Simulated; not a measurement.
**How settings move the G0W0 gap of TlI (zincblende)**

Zincblende TlI, relaxed with r2SCAN; one-shot G0W0 without spin-orbit coupling. The cell comes from a prototype generator: it can be a known phase or a hypothetical one. Spin polarisation is off.

```
Tl I
1.0
     0.00000    3.94330    3.94330
     3.94330    0.00000    3.94330
     3.94330    3.94330    0.00000
Tl I
1 1
Direct
  0.00000 0.00000 0.00000
  0.25000 0.25000 0.25000
```

Gaps are read over the mesh points alone. G0W0 here is at a finite number of bands, screening cutoff and k mesh, not at the basis limit.
```csv
start,potentials,frequency model,mesh,empty bands,screening cutoff (eV),Kohn-Sham gap (eV),G0W0 gap (eV),rough cost
PBE,PAW,contour deformation,4×4×4,199,80,2.63,3.87,110 core-seconds
PBE,PAW,contour deformation,4×4×4,461,140,2.63,4.04,9 core-minutes
PBE,PAW,contour deformation,4×4×4,847,210,2.63,4.10,50 core-minutes
HSE06,PAW,contour deformation,4×4×4,461,140,3.32,4.41,27 core-minutes
```

Over the mesh points the PBE gap of 2.63 eV becomes a quasiparticle gap of 4.10 eV (W to X), a change of +1.47 eV. Renormalisation factors Z lie between 0.73 and 0.81.

Raising bands and cutoff together moves the gap by +0.17 eV (80 to 140 eV), then +0.06 eV (140 to 210 eV); the last step is still large, so the basis limit isn't reached. Starting from HSE06 (3.32 eV against PBE's 2.63 eV) gives 4.41 eV, +0.37 eV from G0W0@PBE at the same screening cutoff.

With a shallow d shell on the cation, G0W0 converges slowly in bands and cutoff, so these values are in doubt.

Hardware for the timed runs behind this: 2 threads of Intel Xeon Platinum 8259CL (Skylake/Cascade Lake). The hosts were shared, and the program was a development build.
